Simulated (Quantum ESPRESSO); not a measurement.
Crystal: CoP.

```
Co P
1.0
     0.00000    2.31079    2.31079
     2.31079    0.00000    2.31079
     2.31079    2.31079    0.00000
Co P
1 1
Direct
  0.50000 0.50000 0.50000
  0.00000 0.00000 0.00000
```

The cell was built by a generator and needn't be a form met in nature.

Base run:

| Property | Result |
| --- | --- |
| Program | Quantum ESPRESSO 7.5 |
| Functional | PBEsol |
| Potentials or basis | SSSP 1.3 efficiency PBE |
| Cutoff | 748 eV |
| Density cutoff | 5987 eV |
| k mesh | 10 × 10 × 10 |
| Occupations | fermi-dirac, width 0.05 eV |
| Spin | collinear spin, ferromagnetic start |
| Starting moments | [2.0, 0.0] μB |
| Hubbard terms | Co d U = 6 eV |

Its results: band gap on the k mesh none (metal or under the smearing width); pressure 9.9 GPa; net moment 0.65 μB per cell; site moments Co +1.06; P -0.26 μB.

The run is repeated on the same cell with these changes: hubbard terms from Co d U = 6 eV to Co d U = 8 eV. What comes out?

Band gap on the k mesh none (metal or under the smearing width); pressure 3.7 GPa; net moment 1.55 μB per cell; site moments Co +1.55; P +0.01 μB.

Caveats: the potentials were made for another functional, which shifts forces and pressure; a cell with one magnetic atom can't hold antiferromagnetic order, which such compounds often take; the U is typed as a test and isn't derived for this compound.

Time and hardware: of two timed runs behind this (PBEsol+U single point; inputs of 2 atoms), the shorter needed 83 s of wall time and the longer 1.7 min, on one thread of Arm Neoverse V2. Launch command: `OMP_NUM_THREADS=1 pw.x -in pw.in > pw.out`. The hosts were shared with other jobs, which can slow a run.
